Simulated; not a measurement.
Level of theory: DFT PBE, scalar-relativistic, plane waves, PAW. All cells share a 420 eV cutoff and Γ-centred k meshes spaced at most about 0.3 Å⁻¹ (about 0.25 or finer for metals, 2π included). Spin is collinear in cells that carry moments; the others ran without spin or lost their moments.

Temperature and zero-point effects are left out.

Compare these two cells of Hf₃CrF, each relaxed at this level.

1. (parallel moments up to 3.1 μB)

```
Hf Cr F
1.0
     4.48348    0.00000    0.00000
     0.00000    4.48348    0.00000
     0.00000    0.00000    4.48348
Hf Cr F
3 1 1
Direct
  0.00000 0.50000 0.50000
  0.50000 0.50000 0.00000
  0.50000 0.00000 0.50000
  0.00000 0.00000 0.00000
  0.50000 0.50000 0.50000
```

2. (no moments)

```
Hf Cr F
1.0
     4.85096    0.00000    0.00000
     0.00000    4.85096    0.00000
     0.00000    0.00000    4.85096
Hf Cr F
3 1 1
Direct
  0.50000 0.00000 0.50000
  0.00000 0.50000 0.50000
  0.50000 0.50000 0.00000
  0.50000 0.50000 0.50000
  0.00000 0.00000 0.00000
```

Problem. Which placement of the atoms is lower in energy, and by how much?

Solution. Cell 1 is lower, by 0.71 eV/atom. The two share one framework of sites and differ in which element sits where. Cell 1 has the antiperovskite type, space group Pm-3m (No. 221), 18.0 Å³/atom and no gap on its mesh; cell 2 has the antiperovskite type, space group Pm-3m (No. 221), 22.8 Å³/atom and no gap. Counting Cr or Hf atoms around F (for each partner element, those within 1.25 times its shortest distance or 1.15 times the sum of covalent radii, where it is the nearest in units of that sum or under 1.3; the shortest distance is added where it is long for a bond), cell 1 has F 6 and cell 2 has F 12 from 3.4 Å. Their magnetic states differ too, which can make part of the margin. The denser one is the lower, and pressure would at first widen the difference. Both come from invented guesses.

Spin–orbit coupling, which can matter for Hf, is left out. No Hubbard U is applied to the 3d shell of Cr. Another magnetic order may lie lower.
